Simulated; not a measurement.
A run on Al4AsN3, ordered on the zincblende lattice (P-43m) with 8 atoms a cell left the output below. The geometry is the r2SCAN minimum.

The cell:
```xyz
8
Lattice="4.7026 0.0000 0.0000 0.0000 4.7026 0.0000 0.0000 0.0000 4.7026" Properties=species:S:1:pos:R:3 pbc="T T T"
N     2.3513    0.0000    0.0000
Al    1.0558    3.6468    3.6468
N     0.0000    2.3513    0.0000
Al    3.6468    1.0558    3.6468
N     0.0000    0.0000    2.3513
Al    3.6468    3.6468    1.0558
As    2.3513    2.3513    2.3513
Al    1.0558    1.0558    1.0558
```

Main lines of the log:
```
scf.n_extra_bands = 6 over 21 filled bands (N_el = 42.0): the run solves 27 bands
Functional definition: PBE
Crystal: 8 atoms, lattice volume = 103.993 Å³
Basis set: ecut = 420 eV, 2007 PW (Γ)
Bands: 27, of which v1, the nominal top of the filled ones, is band 21 counted from 1 (20 counted from 0)
Symmetry: 24 space group operations
Space group: P-43m (ITA 215)
k-points: 20 of 216 (time reversal used)
preconditioner: auto → Resta (q_TF=auto, 2.346 Å⁻¹)  ε∞=4.7  [σ=0.020 eV  ℏωp=20.6 eV]
SCF 1 converged in 8 iterations: F = -8164.285298 eV  dr2 = 7.00e-9
NSCF: frozen V_eff on 62 k-points
Free energy (F): -8164.285298 eV
Internal energy: -8164.283834 eV  (E = F + TS)
E sigma→0 (E₀):  -8164.284566 eV
Entropy (-TS):   -0.001463 eV (-0.183 meV/atom)
Fermi energy:    7.698662 eV
--- Forces (eV/Å), atoms counted from 1 ---
  atom   1  N       0.00000      0.00000      0.00000
  atom   2  Al    -0.16513      0.16513      0.16513
  atom   3  N       0.00000      0.00000      0.00000
  atom   4  Al      0.16513    -0.16513      0.16513
  atom   5  N       0.00000      0.00000      0.00000
  atom   6  Al      0.16513      0.16513    -0.16513
  atom   7  As      0.00000      0.00000      0.00000
  atom   8  Al    -0.16513    -0.16513    -0.16513
--- Stress (GPa, compression-positive) ---
        3.511507       0.000000       0.000000
        0.000000       3.511507       0.000000
        0.000000       0.000000       3.511507
  P = ⅓ Tr σ = 3.5115 GPa (35.115 kbar)
--- Band table (eV; the first three rows and the last of 20) ---
  k-point 0: bands = […, 5.0405, 5.0405, 5.0405, 6.9442, 7.6892, 7.6892, 7.6892, 10.0835, 10.0835, 12.2110, …]
  k-point 1: bands = […, 4.8593, 5.0458, 5.0458, 6.9602, 7.5019, 7.5019, 7.6925, 10.5674, 10.5973, 12.7966, …]
  k-point 2: bands = […, 4.5484, 5.1914, 5.1914, 5.8565, 7.1407, 7.1407, 8.8048, 11.6622, 11.7178, 13.4764, …]
  k-point 19: bands = […, 6.0926, 6.0926, 6.0926, 7.8133, 7.8133, 7.8133, 11.4522, 11.4522, 11.4522, 12.4616, …]
```

Problem. Write the input file that gave this output, leaving the band path aside.

Solution.
```yaml
crystal:
  # lattice and atoms as above
kpoints:
  mp_grid: { grid: [6, 6, 6] }
hamiltonian:
  xc: pbe
scf:
  occupations: { method: fermi_dirac, width: 0.02 }
  n_extra_bands: 6
output:
  forces: true
  stress: true
  eigenvalues: true
```
A single point prints forces and stress when the output block asks for them. Keys that aren't typed take their defaults; thresholds and the kind of smearing can't be read off these lines.

PBE gives no gap: the lowest nominally empty band dips 0.21 eV below the top of the last filled one (its bottom at Γ–X (0.30 of the way from Γ), the top at R), so the cell is a metal or semimetal at this level.

Command: `dft run input.yaml --threads 2 --pin off --max-ram 29491MiB --backend cpu --events-out ev --progress --plain --runs-dir out`. Wall time 5.2 s on 2 threads of AMD EPYC 7R13 Processor (Zen 3), with other jobs on the host, load about 0.7 per core; peak host memory 0.51 GiB.

No spin polarisation and no zero-point or thermal motion; the cell was built from a prototype and may be hypothetical.

The runs are scalar-relativistic, without spin-orbit coupling.

Where bands overlap, v1 and c1 are numbered by the electron count and aren't everywhere filled or empty.
